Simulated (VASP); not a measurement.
# BP (P6_3mc) in VASP: settings compared

One crystal, BP, is run at these levels: PBE, HSE06; tasks: single point.

All numbers are computed with VASP 6.6.1; they aren't measurements. Logs are shortened: lines on timing, memory, paths and dates and some standing lists are left out, and cuts for length are marked.

## Step 1: The crystal as given

It takes space group P6_3mc (No. 186, hexagonal). The conventional cell has a = 3.191 Å, b = 3.191 Å, c = 5.295 Å, α = 90.00°, β = 90.00°, γ = 120.00°. B (site symmetry 3m) has 4 P at 1.96 to 1.98 Å as nearest neighbours. P (site symmetry 3m) is surrounded by 4 B at 1.96 to 1.98 Å.

The cell was built by a generator and needn't be a form met in nature.

## Step 2: Single point, PBE

Contents of INCAR:

```
SYSTEM = BP
ALGO = Normal
EDIFF = 1E-6
ENCUT = 520
GGA = PE
ISIF = 2
ISMEAR = 0
LASPH = .TRUE.
LCHARG = .TRUE.
LELF = .TRUE.
LREAL = .FALSE.
LVHAR = .TRUE.
LWAVE = .FALSE.
NBANDS = 16
NELM = 100
PREC = Accurate
SIGMA = 0.01
```

Contents of KPOINTS:

```
k-points
0
G
  6 6 4
  0 0 0
```

Contents of POSCAR:

```
BP
1.0
    3.1908130421      0.0000000000      0.0000000000
   -1.5954065210      2.7633251532      0.0000000000
    0.0000000000      0.0000000000      5.2953715913
B P
2 2
Direct
    0.3333333333      0.6666666667      0.0004301686
    0.6666666667      0.3333333333      0.5004301686
    0.3333333333      0.6666666667      0.3745698314
    0.6666666667      0.3333333333      0.8745698314
```

Potentials or basis: VASP PAW PBE potentials, release 64 (B, P).

Command:

```console
$ cat potpaw_PBE.64/B/POTCAR potpaw_PBE.64/P/POTCAR > POTCAR
$ mpirun -np 1 vasp_std > vasp.out
```

OUTCAR:

```text
SYSTEM = BP
   EDIFF = 1E-6
   ENCUT = 520
   GGA = PE
   ISIF = 2
   ISMEAR = 0
   LASPH = .TRUE.
   LREAL = .FALSE.
   NELM = 100
   PREC = Accurate

 ion  position               nearest neighbor table
   1  0.333  0.667  0.000-   4 1.96   4 1.96   4 1.96   3 1.98
   2  0.667  0.333  0.500-   3 1.96   3 1.96   3 1.96   4 1.98
   3  0.333  0.667  0.375-   2 1.96   2 1.96   2 1.96   1 1.98
   4  0.667  0.333  0.875-   1 1.96   1 1.96   1 1.96   2 1.98

  LATTYP: Found a hexagonal cell.
 ALAT       =     3.1908130421
 C/A-ratio  =     1.6595681168

  Lattice vectors:

 A1 = (   3.1908130421,   0.0000000000,   0.0000000000)
 A2 = (  -1.5954065210,   2.7633251532,   0.0000000000)
 A3 = (   0.0000000000,   0.0000000000,   5.2953715913)

Analysis of symmetry for initial positions (statically):
=====================================================================
 Subroutine PRICEL returns:
 Original cell was already a primitive cell.

 Routine SETGRP: Setting up the symmetry group for a
 hexagonal supercell.

 Subroutine GETGRP returns: Found 12 space group operations
 (whereof  6 operations were pure point group operations)
 out of a pool of 24 trial point group operations.

The static configuration has the point symmetry C_3v.
 The point group associated with its full space group is C_6v.

Analysis of symmetry for dynamics (positions and initial velocities):
=====================================================================
 Subroutine PRICEL returns:
 Original cell was already a primitive cell.

 Routine SETGRP: Setting up the symmetry group for a
 hexagonal supercell.

 Subroutine GETGRP returns: Found 12 space group operations
 (whereof  6 operations were pure point group operations)
 out of a pool of 24 trial point group operations.

The dynamic configuration has the point symmetry C_3v.
 The point group associated with its full space group is C_6v.

 Subroutine INISYM returns: Found 12 space group operations
 (whereof  6 operations are pure point group operations),
 and found     1 'primitive' translations

----------------------------------------------------------------------------------------

                                     Primitive cell

  volume of cell :      46.6906

  direct lattice vectors                    reciprocal lattice vectors
     3.190813042  0.000000000  0.000000000     0.313399747  0.180941428  0.000000000
    -1.595406521  2.763325153  0.000000000     0.000000000  0.361882857  0.000000000
     0.000000000  0.000000000  5.295371591     0.000000000  0.000000000  0.188844160

  length of vectors
     3.190813042  3.190813042  5.295371591     0.361882857  0.361882857  0.188844160

  position of ions in fractional coordinates (direct lattice)
     0.333333333  0.666666667  0.000430169
     0.666666667  0.333333333  0.500430169
     0.333333333  0.666666667  0.374569831
     0.666666667  0.333333333  0.874569831

  ion indices of the primitive-cell ions
   primitive index   ion index
                 1           1
                 2           2
                 3           3
                 4           4

----------------------------------------------------------------------------------------

 KPOINTS: k-points

Automatic generation of k-mesh.
 Grid dimensions read from file:
 generate k-points for:    6    6    4

 Generating k-lattice:

  Cartesian coordinates                     Fractional coordinates (reciprocal lattice)
     0.052233291  0.030156905  0.000000000     0.166666667 -0.000000000  0.000000000
     0.000000000  0.060313809  0.000000000     0.000000000  0.166666667  0.000000000
     0.000000000  0.000000000  0.047211040     0.000000000  0.000000000  0.250000000

  Length of vectors
     0.060313809  0.060313809  0.047211040

  Shift w.r.t. Gamma in fractional coordinates (k-lattice)
     0.000000000  0.000000000  0.000000000

 Subroutine IBZKPT returns following result:
 ===========================================

 Found     21 irreducible k-points:

 Following reciprocal coordinates:
            Coordinates               Weight
  0.000000  0.000000  0.000000      1.000000
  0.166667  0.000000  0.000000      6.000000
  0.333333  0.000000  0.000000      6.000000
  0.500000  0.000000  0.000000      3.000000
  0.166667  0.166667  0.000000      6.000000
  0.333333  0.166667  0.000000     12.000000
[... 13 lines left out ...]
  0.333333  0.166667  0.500000     12.000000
  0.333333  0.333333  0.500000      2.000000
   k-points           NKPTS =     21   k-points in BZ     NKDIM =     21   number of bands    NBANDS=     16
   number of dos      NEDOS =    301   number of ions     NIONS =      4
   total plane-waves  NPLWV =  23040
   dimension x,y,z NGX =    24 NGY =   24 NGZ =   40
   dimension x,y,z NGXF=    48 NGYF=   48 NGZF=   80
   ions per type =               2   2
   NGX,Y,Z   is equivalent  to a cutoff of  12.50, 12.50, 12.56 a.u.
   NGXF,Y,Z  is equivalent  to a cutoff of  25.01, 25.01, 25.12 a.u.
 SYSTEM =  BP
   PREC   = accura    normal or accurate (medium, high low for compatibility)
   ISTART =      0    job   : 0-new  1-cont  2-samecut
   ICHARG =      2    charge: 1-file 2-atom 10-const
   ISPIN  =      1    spin polarized calculation?
   LNONCOLLINEAR =      F non collinear calculations
   LSORBIT =      F    spin-orbit coupling
   LASPH  =      T    aspherical Exc in radial PAW
   ENCUT  =  520.0 eV  38.22 Ry    6.18 a.u.   5.93  5.93  9.85*2*pi/ulx,y,z
   NELM   =    100;   NELMIN=  2; NELMDL= -5     # of ELM steps
   EDIFF  = 0.1E-05   stopping-criterion for ELM
   LREAL  =      F    real-space projection
   EDIFFG = 0.1E-04   stopping-criterion for IOM
   NSW    =      0    number of steps for IOM
   IBRION =     -1    ionic relax: 0-MD 1-quasi-New 2-CG
   NFREE  =      0    steps in history (QN), initial steepest desc. (CG)
   ISIF   =      2    stress and relaxation
   ISYM   =      2    0-nonsym 1-usesym 2-fastsym
   POTIM  = 0.5000    time-step for ionic-motion
   TEBEG  =    0.0;   TEEND  =   0.0 temperature during run
   PSTRESS=    0.0 pullay stress
   NELECT =      16.0000    total number of electrons
   NUPDOWN=      -1.0000    fix difference up-down
   EMIN   =  10.00;   EMAX   =-10.00  energy-range for DOS
   EFERMI =   0.00;   METHOD = LEGACY
   ISMEAR =     0;   SIGMA  =   0.01  broadening in eV -4-tet -1-fermi 0-gaus
   EFERMI_NEDOS =   21; number of points for ismear=-14 and -15
   IALGO  =     38    algorithm
   IMIX   =      4    mixing-type and parameters
     AMIX     =   0.40;   BMIX     =  1.00
     AMIX_MAG =   1.60;   BMIX_MAG =  1.00
  volume/ion in A,a.u.               =      11.67        78.77
  Fermi-wavevector in a.u.,A,eV,Ry     =   1.145614  2.164896 17.856707  1.312431
  Thomas-Fermi vector in A             =   2.282301
   LORBIT       =      0    0 simple, 1 ext, 2 COOP (PROOUT), +10 PAW based schemes
   GGA     = PE    functional components
   LHFCALC =     F    Hartree Fock is set to
   AEXX    =    0.0000 exact exchange contribution
   IVDW    =     0    specifies the selected vdW correction
   LEPSILON=     F    determine dielectric tensor
   LRPA    =     F    only Hartree local field effects (RPA)
 non-spin polarized calculation
 Gauss-broadening in eV      SIGMA  =   0.01
  energy-cutoff  :      520.00
  volume of cell :       46.69
 maximum number of plane-waves:      1278
 NGX is ok and might be reduce to    24
   NGX = 11   NGY = 11   NGZ = 19

 number of electron      16.0000001 magnetization

 Free energy of the ion-electron system (eV)
  ---------------------------------------------------
  ext. energy  EPLUGINS =         0.00000000
  ---------------------------------------------------
  free energy    TOTEN  =       -25.79688631 eV

  energy without entropy =      -25.79688631  energy(sigma->0) =      -25.79688631

 E-fermi :   7.8289     XC(G=0): -10.9054

 val. band max:        7.7517943363   @ k =   0.0000   0.0000   0.0000
 cond. band min:       8.7811744172   @ k =   0.3333   0.3333   0.0000
 fundamental gap:      1.0293800809
 Fermi energy:         7.8289152193

 k-point     1 :       0.0000    0.0000    0.0000
  band No.  band energies     occupation
      1      -8.0376      2.00000
      2      -4.8103      2.00000
      3      -1.6104      2.00000
      4       5.6356      2.00000
      5       5.6356      2.00000
      6       7.3090      2.00000
[... 8 lines left out ...]
     15      15.4915      0.00000
     16      17.0469      0.00000

 k-point     2 :       0.1667    0.0000    0.0000
  band No.  band energies     occupation
      1      -7.5903      2.00000
      2      -4.3980      2.00000
      3      -1.2365      2.00000
      4       3.3621      2.00000
      5       4.8389      2.00000
      6       5.7846      2.00000
[... 8 lines left out ...]
     15      15.0959      0.00000
     16      16.8348      0.00000

 k-point     3 :       0.3333    0.0000    0.0000
  band No.  band energies     occupation
      1      -6.3023      2.00000
      2      -3.3482      2.00000
      3      -0.6755      2.00000
      4       0.7343      2.00000
      5       2.6248      2.00000
      6       3.7981      2.00000
[... 8 lines left out ...]
     15      17.5806      0.00000
     16      17.6643      0.00000

 k-point     4 :       0.5000    0.0000    0.0000
  band No.  band energies     occupation
      1      -4.8865      2.00000
      2      -3.4223      2.00000
      3      -0.8720      2.00000
      4       0.4808      2.00000
      5       1.3335      2.00000
      6       3.4034      2.00000
[... 8 lines left out ...]
     15      17.2587      0.00000
     16      19.2694      0.00000
[... 267 lines left out ...]
 k-point    19 :       0.1667    0.1667    0.5000
  band No.  band energies     occupation
      1      -5.6699      2.00000
      2      -5.6699      2.00000
      3       1.7138      2.00000
      4       1.7138      2.00000
      5       3.7777      2.00000
      6       3.7777      2.00000
[... 8 lines left out ...]
     15      15.7959      0.00000
     16      15.7959      0.00000

 k-point    20 :       0.3333    0.1667    0.5000
  band No.  band energies     occupation
      1      -4.2230      2.00000
      2      -4.2230      2.00000
      3      -0.5421      2.00000
      4      -0.5421      2.00000
      5       2.7246      2.00000
      6       2.7246      2.00000
[... 8 lines left out ...]
     15      17.3154      0.00000
     16      17.3154      0.00000

 k-point    21 :       0.3333    0.3333    0.5000
  band No.  band energies     occupation
      1      -3.3957      2.00000
      2      -3.3957      2.00000
      3      -0.9665      2.00000
      4      -0.9665      2.00000
      5       1.2798      2.00000
      6       1.2798      2.00000
[... 8 lines left out ...]
     15      17.3148      0.00000
     16      17.3148      0.00000

------------------------ aborting loop because EDIFF is reached ----------------------------------------

  FORCE on cell =-STRESS in cart. coord.  units (eV):
  Direction    XX          YY          ZZ          XY          YZ          ZX
  --------------------------------------------------------------------------------------
  -------------------------------------------------------------------------------------
  Total        0.3835311      0.3835311      0.1827754      0.0000000      0.0000000      0.0000000
  in kB       13.1607713     13.1607713      6.2718925      0.0000000      0.0000000      0.0000000
  external PRESSURE =      10.8644784 kB  Pullay stress =       0.0000000 kB

 VOLUME and BASIS-vectors are now :
 -----------------------------------------------------------------------------
  energy-cutoff  :      520.00
  volume of cell :       46.69
      direct lattice vectors                 reciprocal lattice vectors
     3.190813042  0.000000000  0.000000000     0.313399747  0.180941428  0.000000000
    -1.595406521  2.763325153  0.000000000     0.000000000  0.361882857  0.000000000
     0.000000000  0.000000000  5.295371591     0.000000000  0.000000000  0.188844160

 POSITION                                       TOTAL-FORCE (eV/Angst)
 -----------------------------------------------------------------------------------
     -0.00000      1.84222      0.00228         0.000000     -0.000000     -0.014006
      1.59541      0.92111      2.64996         0.000000      0.000000     -0.014006
     -0.00000      1.84222      1.98349         0.000000     -0.000000      0.014006
      1.59541      0.92111      4.63117        -0.000000      0.000000      0.014006
 -----------------------------------------------------------------------------------
    total drift:                               -0.000000      0.000000     -0.000022

  FREE ENERGIE OF THE ION-ELECTRON SYSTEM (eV)
  ---------------------------------------------------
  free  energy   TOTEN  =       -25.7968863088 eV

  energy  without entropy=      -25.7968863088  energy(sigma->0) =      -25.79688631
```

Wall time 8.5 s (1 thread of Intel Xeon Platinum 8488C (Sapphire Rapids), shared host); peak memory 0.15 GiB.

Results:

- Free energy: -25.7969 eV
- Pressure: 1.1 GPa
- Largest force: 0.014 eV/Å
- Band gap on the k mesh: 1.03 eV, indirect (least direct gap 2.74 eV)

Forces on the atoms (eV/Å):
```
B    0.000  0.000 -0.014
B    0.000  0.000 -0.014
P    0.000  0.000  0.014
P    0.000  0.000  0.014
```

Stress tensor (GPa, compression positive):
```
1.32 0.00 0.00
0.00 1.32 0.00
0.00 0.00 0.63
```

Levels at points of the mesh, in eV from the valence-band top:
```csv
k point,band 6,band 7,band 8,band 9,band 10,band 11
"(0.00, 0.00, 0.00)",-0.44,0.00,0.00,2.74,2.74,3.19
"(0.50, 0.00, 0.00)",-4.35,-4.23,-2.07,1.18,3.75,4.47
"(0.00, 0.00, 0.50)",-1.29,-1.29,-1.29,3.69,3.69,4.15
"(0.50, 0.00, 0.50)",-3.45,-3.34,-3.34,2.17,2.17,2.69
```

A k mesh can miss the band edges. As with any semilocal functional, this PBE gap is likely too small.

## Step 3: Single point, HSE06

POSCAR is that of step 2.

Contents of INCAR.step1:

```
PREC = Accurate
ENCUT = 520
EDIFF = 1E-5
ISMEAR = 0
SIGMA = 0.01
LREAL = False
LASPH = True
NELM = 100
ALGO = Normal
ISIF = 2
LWAVE = True
NBANDS = 16
GGA = PE
```

Contents of INCAR.step2:

```
PREC = Accurate
ENCUT = 520
EDIFF = 1E-7
ISMEAR = 0
SIGMA = 0.01
LREAL = False
LASPH = True
NELM = 100
ALGO = Normal
ISIF = 2
LWAVE = False
LCHARG = True
GGA = PE
LHFCALC = True
HFSCREEN = 0.2079
PRECFOCK = Normal
LELF = True
LVHAR = True
NBANDS = 16
ISTART = 1
```

Contents of KPOINTS:

```
Automatic mesh
0
Gamma
  6 6 2
```

Potentials or basis: VASP PAW PBE potentials, release 64 (B, P).

Command:

```console
$ cat potpaw_PBE.64/B/POTCAR potpaw_PBE.64/P/POTCAR > POTCAR
$ cp INCAR.step1 INCAR
$ mpirun -np 1 vasp_std > vasp.out
$ cp INCAR.step2 INCAR
$ mpirun -np 1 vasp_std > vasp.out
```

It took 7.4 min on 1 thread of Intel Xeon Platinum 8488C (Sapphire Rapids), shared host; peak memory 0.25 GiB.

The run converged. Its results:

| Item | Value |
| --- | --- |
| Free energy | -29.6251 eV |
| Pressure | -1.8 GPa |
| Largest force | 0.084 eV/Å |
| Band gap on the k mesh | 1.71 eV, indirect (least direct gap 3.62 eV) |

Forces on the atoms (eV/Å):
```
B    0.000  0.000 -0.084
B    0.000  0.000 -0.084
P    0.000  0.000  0.084
P    0.000  0.000  0.084
```

Stress tensor (GPa, compression positive):
```
-1.63  0.00  0.00
 0.00 -1.63  0.00
 0.00  0.00 -2.29
```

Levels at points of the mesh, in eV from the valence-band top:
| k point | band 5 | band 6 | band 7 | band 8 | band 9 | band 10 | band 11 | band 12 |
| --- | --- | --- | --- | --- | --- | --- | --- | --- |
| (0.00, 0.00, 0.00) | -2.32 | -0.46 | 0.00 | 0.00 | 3.62 | 3.62 | 4.13 | 4.14 |
| (0.50, 0.00, 0.00) | -7.05 | -4.77 | -4.55 | -2.28 | 1.91 | 4.66 | 5.47 | 5.63 |
| (0.00, 0.00, 0.50) | -1.40 | -1.40 | -1.40 | -1.40 | 4.63 | 4.63 | 5.13 | 5.13 |
| (0.50, 0.00, 0.50) | -3.78 | -3.78 | -3.66 | -3.66 | 2.97 | 2.97 | 3.52 | 3.52 |

Caveat: the k mesh is coarse (spacing up to 0.59 Å⁻¹), so the values aren't converged, least of all with exact exchange; the PAW data sets were made with another functional, which shifts forces and pressure a little. A k mesh can miss the band edges.

## Step 4: Single point, HSE06

POSCAR is that of step 3.

Contents of INCAR.step1:

```
SYSTEM = BP
PREC = Accurate ; ENCUT = 520
EDIFF = 1E-5 ; ISMEAR = 0
SIGMA = 0.01 ; LREAL = .False.
LASPH = .True. ; NELM = 100
ALGO = Normal ; ISIF = 2
LWAVE = .True. ; LCHARG = .False.
NBANDS = 16 ; GGA = PE
```

Contents of INCAR.step2:

```
SYSTEM = BP
PREC = Accurate ; ENCUT = 520
EDIFF = 1E-6 ; ISMEAR = 0
SIGMA = 0.01 ; LREAL = .False.
LASPH = .True. ; NELM = 100
ALGO = Normal ; ISIF = 2
LWAVE = .False. ; LCHARG = .False.
GGA = PE ; LHFCALC = .True.
HFSCREEN = 0.2079 ; PRECFOCK = Normal
NBANDS = 16 ; ISTART = 1
```

Contents of KPOINTS:

```
Automatic mesh
0
Gamma
  6 6 2
  0 0 0
```

Command:

```console
$ cat potpaw_PBE.64/B/POTCAR potpaw_PBE.64/P/POTCAR > POTCAR
$ cp INCAR.step1 INCAR
$ mpirun -np 1 vasp_std > vasp.out
$ cp INCAR.step2 INCAR
$ mpirun -np 1 vasp_std > vasp.out
```

Wall time 6.6 min (1 thread of Intel Xeon Platinum 8488C (Sapphire Rapids), shared host); peak memory 0.25 GiB.

It converged, with:

```
Free energy            : -29.6251 eV
Pressure               : -1.8 GPa
Largest force          : 0.084 eV/Å
Band gap on the k mesh : 1.71 eV, indirect (least direct gap 3.62 eV)
```

Forces on the atoms (eV/Å):
```
B    0.000  0.000 -0.084
B    0.000  0.000 -0.084
P    0.000  0.000  0.084
P    0.000  0.000  0.084
```

Stress tensor (GPa, compression positive):
```
-1.63  0.00  0.00
 0.00 -1.63  0.00
 0.00  0.00 -2.29
```

Levels at points of the mesh, in eV from the valence-band top:
| k point | band 4 | band 5 | band 6 | band 7 | band 8 | band 9 | band 10 | band 11 | band 12 | band 13 |
| --- | --- | --- | --- | --- | --- | --- | --- | --- | --- | --- |
| (0.00, 0.00, 0.00) | -2.32 | -2.32 | -0.46 | 0.00 | 0.00 | 3.62 | 3.62 | 4.13 | 4.14 | 6.88 |
| (0.50, 0.00, 0.00) | -8.06 | -7.05 | -4.77 | -4.55 | -2.28 | 1.91 | 4.66 | 5.47 | 5.63 | 7.64 |
| (0.00, 0.00, 0.50) | -5.76 | -1.40 | -1.40 | -1.40 | -1.40 | 4.63 | 4.63 | 5.13 | 5.13 | 5.13 |
| (0.50, 0.00, 0.50) | -10.01 | -3.78 | -3.78 | -3.66 | -3.66 | 2.97 | 2.97 | 3.52 | 3.52 | 9.06 |

Caveat: the k mesh is coarse (spacing up to 0.59 Å⁻¹), so the values aren't converged, least of all with exact exchange; the PAW data sets were made with another functional, which shifts forces and pressure a little.
